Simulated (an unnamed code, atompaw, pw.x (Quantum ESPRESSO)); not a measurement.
## Equation-of-state test of one PAW (atompaw) potential (Li)

```
Element                 : Li
Generator               : atompaw 4.2.0.5
Type                    : PAW
Functional              : PBE
Relativity              : scalar-relativistic
Frozen core             : none
Valence charge          : 3
Reference configuration : 1s2 2s1 2p0
Partial waves           : 1s (bound); 2s (bound); 2p (bound, empty); 2p channel at 0.75 Ry; 3d channel at 0.5 Ry; 3d channel at 1.4 Ry
Local potential         : troulliermartins scheme with l = 3 at 0.5 Ry, radius 2.70 bohr
Core correction         : none
Augmentation charge     : besselshape compensation charge, radius 2.60 bohr; PAW radius 3.00 bohr; waves and projectors: bloechl
```

Crystal test: fcc Li in pw.x 7.5, no spin, 13³ k-points, Fermi–Dirac smearing 0.01 Ry, cutoffs 40/400 Ry. The reference is all-electron LAPW (unnamed code) with the same functional, mesh and smearing; V0 and B0 come from Birch–Murnaghan fits to the pressures at five volumes. Errors are pseudo minus all-electron; Δ is the rms difference of the E(V) curves that follow from these fits, minima aligned, over ±6 % about the mean V0. Mesh and smearing are coarse, so the numbers serve the comparison and aren't converged zero-temperature values; the lattice is a test structure that the element need not adopt.

All-electron: a0 = 4.329 Å (V0 = 20.28 Å³/atom), B0 = 13.7 GPa.

**Question.** How far does the potential miss the all-electron equation of state?

**Answer.** mean pressure error (GPa): +0.03; a0 (Å): 4.333; a0 error (%): +0.09; B0 error (%): -2.7; Δ (meV/atom): 0.1.

| V (Å³/atom) | P all-electron (GPa) | P pseudo (GPa) |
| --- | --- | --- |
| 19.331 | 0.71 | 0.72 |
| 19.839 | 0.31 | 0.32 |
| 20.348 | -0.05 | 0.00 |
| 20.857 | -0.37 | -0.33 |
| 21.365 | -0.66 | -0.62 |

**Question.** At the middle volume, how do free energy and pressure move when the wave cutoff is lowered (ecutrho held at 400 Ry)?

**Answer.**

```json
{"cutoff (Ry)": "18", "shift of F (meV/atom)": "+29.3", "shift of P (GPa)": "-0.46"}
{"cutoff (Ry)": "24", "shift of F (meV/atom)": "+7.1", "shift of P (GPa)": "-0.11"}
{"cutoff (Ry)": "32", "shift of F (meV/atom)": "+1.2", "shift of P (GPa)": "-0.06"}
```

The run at the middle volume (84 k-points, 6 iterations) took about 7.9 s on one core of a shared host (Intel(R) Xeon(R) 6975P-C, 192 threads, 1512 GiB, load 60).
